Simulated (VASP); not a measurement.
The system is InGaAs2.

```
In Ga As
1.0
    -5.84485    5.84485    0.00000
    -5.84485    0.00000    5.84485
     0.00000    5.84485    5.84485
In Ga As
4 4 8
Direct
  0.00000 0.00000 0.00000
  0.50000 0.00000 0.00000
  0.00000 0.50000 0.00000
  0.50000 0.00000 0.50000
  0.00000 0.00000 0.50000
  0.50000 0.50000 0.00000
  0.00000 0.50000 0.50000
  0.50000 0.50000 0.50000
  0.87500 0.87500 0.37500
  0.37500 0.87500 0.37500
  0.87500 0.37500 0.37500
  0.87500 0.87500 0.87500
  0.37500 0.37500 0.37500
  0.37500 0.87500 0.87500
  0.87500 0.37500 0.87500
  0.37500 0.37500 0.87500
```

The cell was built by a generator and needn't be a form met in nature.

| Quantity | Value |
| --- | --- |
| Program | VASP 6.6.1 |
| Task | relaxation of cell and atoms |
| Functional | PBEsol |
| Potentials or basis | VASP PAW PBE potentials, release 64 (In_d, Ga_d, As) |
| Cutoff | 600 eV |
| k mesh | 6 × 6 × 6 |
| Occupations | gaussian, width 0.03 eV |
| Spin | no spin polarisation |

At the start: pressure 2.0 GPa; volume 24.96 Å³/atom.

How do energy, volume and symmetry change on relaxing?

Over 9 steps the energy falls by 37.3 meV/atom and the volume is 25.43 Å³/atom (+1.9 %); space group Ima2 (No. 46, to 0.05 Å).

The path:
| step | energy change (eV) | largest force (eV/Å) | pressure (GPa) | volume (Å³) |
| --- | --- | --- | --- | --- |
| 1 | 0.0000 | 1.3897 | 1.95 | 399.35 |
| 2 | -0.4659 | 0.5102 | -1.26 | 417.20 |
| 3 | -0.4713 | 0.4328 | -1.56 | 419.33 |
| 4 | -0.5916 | 0.1120 | -0.14 | 407.98 |
| 5 | -0.5928 | 0.1122 | 0.05 | 406.70 |
| 6 | -0.5928 | 0.1146 | 0.02 | 406.95 |
| 7 | -0.5954 | 0.0463 | -0.02 | 407.03 |
| 8 | -0.5959 | 0.0346 | -0.03 | 407.09 |
| 9 | -0.5962 | 0.0100 | 0.01 | 406.80 |

Final structure:
```
In Ga As
1.0
    -5.88266    5.88266    0.00000
    -5.88449   -0.00184    5.87400
     0.00184    5.88449    5.87400
In Ga As
4 4 8
Cartesian
  -5.8827 5.8827 0.0086
  -2.9413 2.9413 0.0086
  -2.9361 0.0052 2.9364
  -2.9465 5.8775 2.9364
  -5.8843 2.9397 8.8091
  -5.8810 8.8256 8.8091
  -8.8240 8.8240 5.8756
  -5.8827 5.8827 5.8756
  -10.2959 7.4682 7.3432
  -7.2385 4.4108 7.3432
  -7.2988 7.4079 4.4588
  -10.3560 10.2333 10.2172
  -4.4665 4.3574 4.4588
  -7.2920 7.4147 10.2172
  -7.3521 10.1798 7.3432
  -4.5268 7.3546 7.3432
```

Caveat: the PAW data sets were made with another functional, which shifts forces and pressure a little.

Timing: the PBEsol cell relaxation behind this (16 atoms in its input) took 56 min on one NVIDIA H100 GPU, with one MPI rank of AMD EPYC 7R13 (Zen 3). Launch command: `mpirun -np 1 vasp_std > vasp.out`. The host and GPU were shared with other jobs, which can slow a run.
